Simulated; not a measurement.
input.yaml

```yaml
crystal:
  lattice:
    - [2.6500609436, 0.0, 0.0]
    - [-1.3250304718, 2.2950200987, 0.0]
    - [0.0, 0.0, 9.2844065607]
  atoms:
    - { symbol: V, position: [1.0, 1.0, 0.0] }
    - { symbol: V, position: [1.0, 1.0, 0.5] }
    - { symbol: V, position: [0.3333333333, 0.6666666667, 0.25] }
    - { symbol: V, position: [0.6666666667, 0.3333333333, 0.75] }
hamiltonian:
  xc: revpbe
  pseudopotentials:
    kind: paw
    paw:
      V: "pseudopotentials/V.paw"
basis:
  ecutwfc: 420
  fft_grid_basis: typed
kpoints:
  mp_grid: { grid: [18, 18, 5], shift: [0, 0, 0] }
magnetization:
  spin_polarized: false
scf:
  occupations: { method: fermi_dirac, width: 0.1 }
```

Output

```
Engine: dft, aarch64-unknown-linux-gnu
Pseudopotentials: kind: paw
Pseudopotential: V, paw, valence charge 13, recommended cutoff 420 eV (normal) 
Functional definition: revPBE
  parameter kappa = 1.245
  parameter beta = 0.06672455060314922
  exchange = pbe_x(kappa = kappa, mu = beta*pi^2/3)
  correlation = pbe_c(beta = beta)
Crystal: 4 atoms, lattice volume = 56.467 Å³
Basis set: ecut = 420 eV, 1129 PW (Γ)
Bands: 32, of which v1, the nominal top of the filled ones, is band 26 counted from 1 (25 counted from 0)
Symmetry: 24 space group operations
Space group: P63/mmc (ITA 194), of the structure as read, at distance tolerance 3.8e-5 Å
k-points: 111 of 1620
Non-local potential: V, projectors of the file, l = 0: 3, l = 1: 2, l = 2: 3, l = 3: 1
PAW form: soft (Blöchl's): semilocal exchange-correlation on the pseudo side does not see the compensation charge
PAW frozen core: V, regenerated for the run's functional, and the local potential with it (the file was generated under x = pbe(κ = 0.804, μ = 0.2195149727645171), c = pbe(β = 0.06672455060314922))
PAW one-centre angular grid: V, 590 points (default); XC on 64 Gauss nodes
Initial density: superposition of atomic densities (neutral atoms: chi_scale 0, normalization atom), corrected by the library's trained network
Initial wavefunctions: pseudopotential atomic-orbital guess
Functional: x = revpbe(κ = 1.245, μ = 0.2195149727645171), c = pbe(β = 0.06672455060314922)
SCF iter   1: F=—  HF=-11661.434568 eV  |F-HF|=—  |Δ(HF+E_count)|=         —  Δρ=9.84e-3  dr2=1.02e-1  ethr=1.77e-3  ⟨swp⟩=3.9  Hψ=23836  notcnv=0
automatic band count: the SCF goes on with 38 bands, as 32 were too few: the levels above may hold too much charge
SCF iter   2: F=—  HF=-11661.433822 eV  |F-HF|=—  |Δ(HF+E_count)|=   7.46e-4  Δρ=8.53e-3  dr2=8.17e-2  ethr=1.97e-4  ⟨swp⟩=1.0  Hψ=5107  notcnv=0
SCF iter   3: F=—  HF=-11661.430863 eV  |F-HF|=—  |Δ(HF+E_count)|=   2.96e-3  Δρ=2.31e-3  dr2=5.53e-3  ethr=1.57e-4  ⟨swp⟩=1.0  Hψ=4192  notcnv=0
SCF iter   4: F=—  HF=-11661.430503 eV  |F-HF|=—  |Δ(HF+E_count)|=   3.61e-4  Δρ=4.47e-4  dr2=6.12e-5  ethr=1.06e-5  ⟨swp⟩=1.1  Hψ=4205  notcnv=0
SCF iter   5: F=—  HF=-11661.430496 eV  |F-HF|=—  |Δ(HF+E_count)|=   7.05e-6  Δρ=5.81e-5  dr2=1.15e-6  ethr=1.18e-7  ⟨swp⟩=2.4  Hψ=6949  notcnv=0
SCF iter   6: F=—  HF=-11661.430496 eV  |F-HF|=—  |Δ(HF+E_count)|=   4.01e-7  Δρ=2.01e-5  dr2=1.85e-7  ethr=1.92e-10  ⟨swp⟩=2.3  Hψ=7802  notcnv=0
SCF iter   7: F=-11661.430496 eV  HF=-11661.430496 eV  |F-HF|=5.43e-9  |Δ(HF+E_count)|=   8.19e-9  Δρ=3.35e-6  dr2=6.39e-9  ethr=1.92e-10  ⟨swp⟩=2.0  Hψ=7588  notcnv=0
SCF 1 converged in 7 iterations: F = -11661.430496 eV  dr2 = 6.39e-9
SCF converged after 7 iterations
Free energy (F): -11661.430496 eV
Harris-Foulkes:  -11661.430496 eV  (|F-HF|=5.43e-9)
Internal energy: -11661.209647 eV  (E = F + TS)
E sigma→0 (E₀):  -11661.320072 eV
Entropy (-TS):   -0.220849 eV (-55.212 meV/atom)
Fermi energy:    16.047251 eV
--- Per-component energies (eV) ---
  E_band       = -620.552450
  E_kinetic    = 1341.429930
  E_local      = -3713.969118  (includes V_loc(G=0)·N_el)
  E_nonlocal   = -185.716838
  E_hartree    = 1692.627314
  E_xc         = -521.042888
  E_vxc        = -659.570042  (∫ρ·V_xc dr)
  E_paw        = -4462.234135  (= ΣΔE_a)
  E_vpaw       = -787.978328  (= ΣTr[D̂ρ^β])
  E_aug_tail   = 0.001050  (compensation charges beyond the density's cutoff)
  E_ewald      = -5812.155629
  E_core_change = -0.149333  (= ΣΔE_core)
  E_smearing   = -0.220849  (= −TS)
  E_closure    = 0.000000  (closes the sum)
  Σ components = -11661.430496   (vs F -11661.430496, Δ=0.00e0)
```

The run behind this (4 atoms in its input) took 5.2 s on 2 threads of Arm Neoverse V1. The host was shared, so the time is rough. The program was a development build.
